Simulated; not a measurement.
The cell is a free-standing honeycomb monolayer of MgO; cell and atoms were relaxed with r2SCAN. The sheet's in-plane cell has a = 3.273 Å, b = 3.273 Å (γ = 120.0°), and its outermost atoms lie 0.00 Å apart along the normal. Around Mg lie 3 O at 1.89 Å; around O lie 3 Mg at 1.89 Å.

```cif
data_structure
_symmetry_space_group_name_H-M 'P 1'
_symmetry_Int_Tables_number 1
_cell_length_a 3.2729
_cell_length_b 3.2729
_cell_length_c 24.6000
_cell_angle_alpha 90.000
_cell_angle_beta 90.000
_cell_angle_gamma 120.000
_cell_volume 228.21
loop_
_atom_site_label
_atom_site_type_symbol
_atom_site_fract_x
_atom_site_fract_y
_atom_site_fract_z
_atom_site_occupancy
Mg1 Mg 0.33333 0.66667 0.33333 1
O1 O 0.66667 0.33333 0.33333 1
```
Two periodic directions, a and b.

The questions ask for values computed with a plane-wave code on this geometry. Spin-unpolarised throughout. Whether this structure exists isn't addressed.

Given (12×12×1 mesh): The PBE gap is indirect, 3.44 eV (K to Γ), below the direct gap of 3.75 eV at Γ.

Q: Estimate the gap with r2SCAN on 12×12×1.

A: With r2SCAN the valence top lies at K and the conduction bottom at Γ, 4.06 eV higher; the smallest vertical gap, at Γ, is 4.35 eV. The gap differs by +0.62 eV from PBE's.

Q: How does the gap change from PBE to HSE06 (6×6×1)?

A: With HSE06 the valence top lies at K and the conduction bottom at Γ, 4.83 eV higher; the smallest vertical gap, at Γ, is 5.18 eV. The gap differs by +1.39 eV from PBE's.

Q: Estimate the gap with r2SCAN0 on 6×6×1.

A: With r2SCAN0 the valence top lies at K and the conduction bottom at Γ, 5.96 eV higher; the smallest vertical gap, at Γ, is 6.30 eV. The gap differs by +2.52 eV from PBE's.

Q: What do these levels agree on?

A: r2SCAN covers 44 % of the step from PBE to HSE06. All these functionals give a gap of the same kind, indirect.

The meshes of the hybrids are coarse, so their gaps aren't converged to the digits shown.

Set aside, since their points miss a band edge that the other levels read or their mesh is too coarse: Hartree-Fock.

Timing: 8 timed runs behind this (inputs of 2 atoms) needed 2.2 to 71 s of wall time each (median 33 s), on 2 threads of AMD EPYC 7R13 (Zen 3), plus one NVIDIA H100 GPU for 5 of the runs. Of these: PBE band structure, 2.8 s on 2 threads; r2SCAN single point, 5.1 s on 2 threads; r2SCAN relaxation, 32 s on one NVIDIA H100 GPU, with 2 threads; r2SCAN0 single point, 35 s on one NVIDIA H100 GPU, with 2 threads; HSE06 single point, 59 s on one NVIDIA H100 GPU, with 2 threads; PBE relaxation, 71 s on one NVIDIA H100 GPU, with 2 threads. The times give a sense of scale, and aren't a controlled comparison. The hosts were shared, and the program was a development build.
